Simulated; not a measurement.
# Polymorphs of Ta₄Al

Theory: DFT PBE, scalar-relativistic, plane waves, PAW. Settings: cutoff 420 eV, Γ-centred meshes spaced at most about 0.3 Å⁻¹, and about 0.25 Å⁻¹ or finer for metals (2π included), Gaussian smearing. No spin polarisation.

Energies over the elements count from the elements' standard structures at the same level, with no fitted energy shifts.

All energies are static (0 K, no zero-point motion). Larger cells and other orderings weren't all tried, so the list isn't exhaustive. These runs have no spin–orbit coupling, which can matter for Ta.

Invented guesses were relaxed alike, and ends that match in structure were merged. ΔE counts from the first row. Coordination counts all near atoms (those within 1.25 times the shortest distance at each site; a plus sign parts nearer from farther groups). The ends were matched against large subsets of the Crystallography Open Database and the Materials Project, so a missing match doesn't prove that a structure is unreported.

| # | reached from | type and space group | atoms | Å³/atom | coordination | ΔE (meV/atom) | gap on mesh (eV) | in databases |
| --- | --- | --- | --- | --- | --- | --- | --- | --- |
| 1 | a cell proposed by chemical analogy | I4/mmm (No. 139) | 5 | 17.7 | Ta 14, Al 10+4 | 0 | 0.00 | no match |
| 2 | a cell proposed by chemical analogy | Fmmm (No. 69) | 5 | 17.8 | Ta 8+6, Al 8+6 | 35 | 0.00 | no match |
| 3 | a cell proposed by chemical analogy | I4/m (No. 87) | 5 | 18.0 | Ta 14, Al 8+6 | 63 | 0.00 | no match |
| 4 | a cell proposed by chemical analogy | R-3m (No. 166) | 5 | 17.9 | Ta 8+6, Al 8+6 | 96 | 0.00 | no match |
| 5 | a cell proposed by chemical analogy | I4/m (No. 87) | 5 | 18.0 | Ta 12, Al 12 | 118 | 0.00 | no match |
| 6 | NiHg4 type (Im-3m) | Im-3m (No. 229) | 5 | 20.9 | Ta 2+6, Al 8 | 1182 | 0.00 | no match |

The lowest: Space group I4/mmm (No. 139), tetragonal, a = 3.403 Å, c = 15.291 Å. Around Ta on its first site lie 8 Ta at 2.86–2.91 Å, 1 Al at 3.01 Å, 1 Ta at 3.17 Å and 4 Ta at 3.40 Å; around Ta on its second site lie 4 Al at 2.82 Å, 5 Ta at 2.86–2.92 Å, 1 Ta at 3.17 Å and 4 Ta at 3.40 Å; Al is surrounded by 8 Ta at 2.82 Å, 2 Ta at 3.01 Å and 4 Al at 3.40 Å. Its energy over the elements is −0.11 eV/atom. It lies below the elements, which doesn't yet make it stable against other compounds or structures. An observed structure of this formula, if there is one, may be missing.

```cif
data_structure
_symmetry_space_group_name_H-M 'I4/mmm'
_symmetry_Int_Tables_number 139
_cell_length_a 3.4029
_cell_length_b 3.4029
_cell_length_c 15.2909
_cell_angle_alpha 90.000
_cell_angle_beta 90.000
_cell_angle_gamma 90.000
_cell_volume 177.07
loop_
_atom_site_label
_atom_site_type_symbol
_atom_site_symmetry_multiplicity
_atom_site_Wyckoff_symbol
_atom_site_fract_x
_atom_site_fract_y
_atom_site_fract_z
_atom_site_occupancy
Ta1 Ta 4 e 0.00000 0.00000 0.19676 1
Ta2 Ta 4 e 0.50000 0.50000 0.09561 1
Al1 Al 2 a 0.00000 0.00000 0.00000 1
```

The second: Space group Fmmm (No. 69), orthorhombic, a = 3.409 Å, b = 4.584 Å, c = 22.779 Å. Ta on its first site is surrounded by 8 Ta at 2.86–2.89 Å and 6 Ta at 3.25–3.41 Å; Ta on its second site has 2 Al at 2.80 Å, 6 Ta at 2.86–2.87 Å, 2 Al at 3.19 Å and 4 Ta at 3.25–3.41 Å; Al has 4 Ta at 2.80 Å, 4 Al at 2.86 Å, 4 Ta at 3.19 Å and 2 Al at 3.41 Å. Counting all near atoms, the first has Ta 14, Al 10+4 and the second has Ta 8+6, Al 8+6. Cells relaxed within their symmetry can be saddle points.

```
Ta Al
1.0
     0.00000    2.29213   11.38974
     1.70459    0.00000   11.38974
     1.70459    2.29213    0.00000
Ta Al
4 1
Direct
  0.19873 0.19873 0.80127
  0.59733 0.59733 0.40267
  0.80127 0.80127 0.19873
  0.40267 0.40267 0.59733
  0.00000 0.00000 0.00000
```

Some structure types and database cells were kept out of the candidates from the start, so a known form may be missing.
